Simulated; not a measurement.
Theory: DFT PBE, scalar-relativistic, plane waves, PAW. Settings: cutoff 420 eV, Γ-centred meshes spaced at most about 0.3 Å⁻¹, and about 0.25 Å⁻¹ or finer for metals (2π included), Gaussian smearing. No spin polarisation.

Temperature and zero-point effects are left out.

Two relaxed structures of GaAg3S2:

A.

```
Ga Ag S
1.0
     5.15066    0.00000    0.00000
     0.00000    5.15066    0.00000
     0.00000    0.00000    5.34214
Ga Ag S
1 3 2
Direct
  0.00000 0.00000 0.50000
  0.50000 0.50000 0.50000
  0.50000 0.50000 0.00000
  0.00000 0.00000 0.00000
  0.00000 0.50000 0.00000
  0.50000 0.00000 0.00000
```

B.

```
Ga Ag S
1.0
     4.53948    0.00000    0.00000
    -2.26974    3.93131    0.00000
     0.00000    0.00000    6.63224
Ga Ag S
1 3 2
Direct
  0.00000 0.00000 0.00000
  0.00000 0.00000 0.50000
  0.33333 0.66667 0.00000
  0.33333 0.66667 0.50000
  0.66667 0.33333 0.25301
  0.66667 0.33333 0.74699
```

Task: Which form is favoured at zero pressure, and by what margin per atom?

Result: A is lower, by 13 meV/atom. A has space group P4/mmm (No. 123), 23.6 Å³/atom and no gap on its mesh; B has space group P-6m2 (No. 187), 19.7 Å³/atom and no gap. Counting S atoms around Ag and Ga (those within 1.25 times the shortest such distance or 1.15 times the sum of covalent radii; the shortest distance is added where it is long for a bond; a slash parts the counts of unlike sites), A has Ga 8 from 3.7 Å, Ag 4/8 from 3.7 Å and B has Ga 6 from 3.1 Å, Ag 6 from 3.1 Å. The lower one is the more open, so pressure narrows the difference. Even the lower one lies +0.32 eV/atom against the reference forms of the elements (uncorrected), so neither is stable at this level. In A, around Ga lie 2 Ag at 2.67 Å; Ag on its first site has 2 Ag at 2.67 Å; S is surrounded by 4 Ag at 2.58 Å; 2 more sites not described. In B, Ga is surrounded by 3 Ag at 2.62 Å, 6 S at 3.11 Å and 2 Ag at 3.32 Å; Ag on its first site is surrounded by 3 Ag at 2.62 Å, 6 S at 3.09 Å and 2 Ga at 3.32 Å; S is surrounded by 9 Ag at 3.09–3.11 Å, 3 Ga at 3.11 Å and 2 S at 3.28–3.36 Å; 2 more sites not described. Both come from invented guesses. The lowest form computed isn't among them: it has space group P6/mmm (No. 191), 21.4 Å³/atom and lies 205 meV/atom below the best shown.

The k mesh leaves some 4 meV/atom of noise in the energy of each metallic cell. Cells relaxed within their symmetry can be saddle points. Some structure types and database cells were kept out of the candidates from the start, so a known form may be missing.
